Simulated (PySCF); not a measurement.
Runs of PySCF 2.14.0 on C2O2H4. The cell holds a molecule in a box, 8 atoms: a = 13.000 Å, b = 12.000 Å, c = 12.000 Å, α = 90.00°, β = 90.00°, γ = 90.00°. 

| task | level | three-body dispersion term | conv_tol | grid for exchange and correlation | frozen core bands | exxdiv | gap on the mesh (eV) |
| --- | --- | --- | --- | --- | --- | --- | --- |
| atomic charges | PBEsol+D4 | yes | 1e-07 Ha | Becke, atom-centred | - | - | 5.64 |
| MP2 correlation energy | HF | - | 1e-08 Ha | - | 4 | ewald | 14.56 |
| atomic charges | revTPSS+D4 | yes | 1e-07 Ha | Becke, atom-centred | - | - | (b) |
| excitation energies (Tamm-Dancoff) | PBE0 | - | 1e-08 Ha | Becke, atom-centred | 4 | ewald | (a) |
| atomic charges | B3PW91+D3 | no | 1e-07 Ha | Becke, atom-centred | - | ewald | 7.64 |
| CCSD(T) correlation energy | HF | - | 1e-08 Ha | - | 4 | ewald | 14.56 |
| atomic charges | MN15-L+D3 | no | 1e-07 Ha | Becke, atom-centred | - | - | 6.80 |

Alike in all rows: potentials or basis 6-31g* (all-electron); no spin polarisation; cell as given; k mesh 1 × 1 × 1; smearing fixed.

**Question.** Estimate the missing entries.

**Answer.** (a) 7.99; (b) 6.01.

Caveats: this is a molecule in a periodic box at the Γ point, so its band gap is the HOMO-LUMO gap; the basis of atomic orbitals isn't converged, which shifts pressures, moduli and gaps; the basis is small and the box finite, so much correlation energy is missing and levels can be off by tenths of an eV (some runs); the D4 parameters stored for this functional may belong to another (some runs); the iterative solver can pass over a root and still report convergence (some runs).

Runs at the PBE level aren't shown here.

Timing: 7 timed runs behind this (inputs of 8 atoms) took 8.2 to 64 s of wall time each (median 18 s), on 2 threads of Intel Xeon at 2.7 GHz. The hosts were shared, so the times are rough.
